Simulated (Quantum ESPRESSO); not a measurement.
Ta3H:

```xyz
4
Lattice="-2.5740 2.5740 2.5740 2.5740 -2.5740 2.5740 2.5740 2.5740 -2.5740" Properties=species:S:1:pos:R:3 pbc="T T T"
Ta    0.0000    0.0000    2.5740
Ta    0.0000    2.5740    0.0000
Ta    2.5740    0.0000    0.0000
H     0.0000    0.0000    0.0000
```

The cell was built by a generator and needn't be a form met in nature.

Base run:

* Program: Quantum ESPRESSO 7.5
* Functional: PBEsol
* Potentials or basis: SSSP 1.3 efficiency PBE
* Cutoff: 816 eV
* Density cutoff: 6531 eV
* k mesh: 7 × 7 × 7
* Occupations: fermi-dirac, width 0.05 eV
* Spin: no spin polarisation
* Hubbard terms: Ta d U = 5 eV

Its results: band gap on the k mesh none (metal or under the smearing width); pressure 3.0 GPa.

Question: After a change of settings the same cell gave: band gap on the k mesh none (metal or under the smearing width); pressure 15.3 GPa. Which change was it?
A. hubbard terms from Ta d U = 5 eV to Ta d U = 6 eV
B. hubbard terms from Ta d U = 5 eV to none
C. hubbard terms from Ta d U = 5 eV to Ta d U = 8 eV

Answer: C.

Caveats: the potentials were made for another functional, which shifts forces and pressure; U without spin polarisation on a metal has little footing; the U is typed as a test and isn't derived for this compound.

Wall times with 4 atoms in the input: PBEsol single point, 36 s; PBEsol+U single point (7 runs), 61 s to 1.7 min each. They ran on one thread of Intel Xeon 6975P-C (Granite Rapids). Launch command of the longest: `OMP_NUM_THREADS=1 pw.x -in pw.in > pw.out`. The times give a sense of scale, and aren't a controlled comparison. The hosts were shared with other jobs, which can slow a run.
